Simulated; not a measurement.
**Zone-centre phonons of CsI at -0.4 GPa: input and output**

Theory: DFT PBEsol, spin-orbit coupling, plane waves, PAW.

Launched with:
```bash
dft run input.yaml --threads 1 --pin off --max-ram 2560MiB --backend cpu --events-out ev --progress --plain --runs-dir out
```

Input (bare energies are in eV):
```yaml
crystal:
  lattice:
    - [0.0, 3.87, 3.87]
    - [3.87, 0.0, 3.87]
    - [3.87, 3.87, 0.0]
  atoms:
    - { symbol: Cs, position: [0.0, 0.0, 0.0] }
    - { symbol: I, position: [0.5, 0.5, 0.5] }
basis:
  ecutwfc: 420
kpoints:
  mp_grid: { grid: [6, 6, 6] }
hamiltonian:
  xc: pbesol
scf:
  occupations: { method: fixed }
output:
  eigenvalues: true
magnetization:
  noncollinear: true
  spin_orbit: true
phonons:
  method: dfpt
  dielectric: true
  rigid_motions: translations
  eigenvectors: true
```

The end of the output:
```
--- Phonons (Γ-DFPT): 2 representative perturbations + reference, on 30 of 216 k-points (Σ response iterations 5) ---
  k mesh reduced under 8 symmetry operations, with k and −k counted as one. Each operation leaves every solved perturbation unchanged. A smaller set is not considered because the run solves the response ...
  ASR residual: 3.914e-4 → 0.000e0 eV/Å²; symmetrization residual: 4.782e-5 eV/Å²
  ASR residual per site (eV/Å²): 7.03e-5 3.91e-4
  Γ frequencies (cm⁻¹): 0.00 0.00 0.00 55.41 55.41 55.41
  ε∞ (high-frequency dielectric tensor):
        2.824344    -0.000000    -0.000000
        0.000000     2.824344    -0.000000
       -0.000000     0.000000     2.824344
  ε⁰ (static dielectric tensor: ions relaxed, cell fixed):
        6.015762    -0.000000    -0.000000
       -0.000000     6.015762     0.000000
       -0.000000     0.000000     6.015762
  ε⁰ − ε∞ (ionic part):
        3.191417    -0.000000    -0.000000
       -0.000000     3.191417     0.000000
       -0.000000     0.000000     3.191417
  softest optical mode at Γ: 55.41 cm⁻¹; the repairs (sum rule, projections) moved no ω² at Γ by more than (1.21 cm⁻¹)²
  Born effective charges Z* (e; rows j = field, columns β = displacement):
    site 0:
         1.22416    0.00000    0.00000
        -0.00000    1.22416   -0.00000
        -0.00000   -0.00000    1.22416
    site 1:
        -1.22416   -0.00000    0.00000
         0.00000   -1.22416    0.00000
         0.00000    0.00000   -1.22416
  Z* charge neutrality: 7.696e-6 e pre-enforcement
  k-mesh period / interband length: 32.8 Å / 1.61 Å = 20.41 at k = (0.0000, 0.0000, 0.0000), direct gap 3.518 eV — 14 or more, which is no proof of convergence
  optical modes at Γ without the LO–TO term, one row a degenerate level:
      ω (cm⁻¹) modes IR ((D/Å)²/amu)
         55.41      3             1.5977
  optical modes at Γ + LO–TO along q̂ = [1.0000, 0.0000, 0.0000]:
      ω (cm⁻¹) modes IR ((D/Å)²/amu)
         55.41      2             1.0651
         80.87      1             0.5326
  optical modes at Γ + LO–TO along q̂ = [0.0000, 1.0000, 0.0000]:
      ω (cm⁻¹) modes IR ((D/Å)²/amu)
         55.41      2             1.0651
         80.87      1             0.5326
  optical modes at Γ + LO–TO along q̂ = [0.0000, 0.0000, 1.0000]:
      ω (cm⁻¹) modes IR ((D/Å)²/amu)
         55.41      2             1.0651
         80.87      1             0.5326
```

The run took 8.3 min on 1 thread of Intel(R) Xeon(R) Processor @ 2.50GHz (Skylake/Cascade Lake), on a shared host, peak memory 1.4 GiB.

The cell is the ideal cubic rocksalt prototype; this isn't the usual structure of the compound.